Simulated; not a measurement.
The calculation used an electronic-structure code, DFT PBE, scalar-relativistic, plane waves, PAW. Settings: cutoff 420 eV, Γ-centred meshes spaced at most about 0.3 Å⁻¹ (2π included), Gaussian smearing. No spin polarisation.

These are static total energies at zero pressure.

Compare these two cells of AlTl2AuC6N6, each relaxed at this level.

1.

Space group Fm-3m (No. 225). a = 11.207 Å, b = 11.207 Å, c = 11.207 Å, α = 90.00°, β = 90.00°, γ = 90.00°
```tsv
atom	site	symmetry	x	y	z
Al	4b	m-3m	0.5000	0.0000	0.0000
Tl	8c	-43m	0.2500	0.7500	0.7500
C	24e	4m.m	0.2197	0.0000	0.0000
Au	4a	m-3m	0.0000	0.0000	0.0000
N	24e	4m.m	0.3244	0.0000	0.0000
```

2.

Space group Imm2 (No. 44). a = 8.135 Å, b = 9.728 Å, c = 9.942 Å, α = 90.00°, β = 90.00°, γ = 90.00°
```csv
atom,site,symmetry,x,y,z
Al,2a,mm2,0.0000,0.0000,0.9537
Tl,4d,m..,0.0000,0.2805,0.6730
C,4d,m..,0.0000,0.6844,0.0099
C,4c,.m.,0.2111,0.5000,0.2433
C,4c,.m.,0.7157,0.0000,0.1676
Au,2b,mm2,0.0000,0.5000,0.1181
N,4d,m..,0.5000,0.2951,0.4620
N,4c,.m.,0.3259,0.5000,0.3148
N,4c,.m.,0.8275,0.0000,0.0935
```

Question: Which form is favoured at zero pressure, and by what margin per atom?

Answer: Cell 2 is lower, by 188 meV/atom. Cell 1 has space group Fm-3m (No. 225), 22.0 Å³/atom and a gap of 0.70 eV on its mesh; cell 2 has space group Imm2 (No. 44), 24.6 Å³/atom and a gap of 3.04 eV. The shortest distance is 1.17 Å (C–N) in cell 1 and 1.17 Å (C–N) in cell 2. The lower one is the more open, so pressure narrows the difference. Even the lower one lies +0.23 eV/atom against the reference forms of the elements (uncorrected), so neither is stable at this level. In cell 1, Al has 6 N at 1.97 Å; around Tl lie 12 C at 3.98 Å and 12 N at 4.05 Å (long against the sum of covalent radii); C has 1 N at 1.17 Å, 1 Au at 2.46 Å, 1 Al at 3.14 Å, 4 C at 3.48 Å, 4 N at 3.71 Å and 4 Tl at 3.98 Å; Au is surrounded by 6 C at 2.46 Å; N has 1 C at 1.17 Å, 1 Al at 1.97 Å, 4 N at 2.78 Å, 1 Au at 3.64 Å, 4 C at 3.71 Å, 1 N at 3.94 Å and 4 Tl at 4.05 Å. In cell 2, Al is surrounded by 6 N at 1.98–2.00 Å; around Tl lie 2 C at 2.76 Å, 1 N at 2.97 Å, 1 C at 3.37 Å and 4 N at 3.38–3.50 Å; C on its first site is surrounded by 1 N at 1.18 Å and 1 Au at 2.09 Å; Au is surrounded by 4 C at 2.09–2.12 Å; N on its first site is surrounded by 1 C at 1.18 Å, 1 Al at 2.00 Å, 4 N at 2.77–2.85 Å and 1 Tl at 2.97 Å; 4 more sites not described. Origin: cell 1, invented; cell 2, invented, then shaken at random and relaxed again. Shaken at random and relaxed again, cell 1 falls into cell 2, 188 meV/atom lower, so it is a saddle point or a shallow minimum.

These runs have no spin–orbit coupling, which can matter for Au and Tl. Kohn–Sham gaps at this level usually fall short of measured ones. The missing spin–orbit coupling can work the other way here. Cells without such a test can be saddle points.
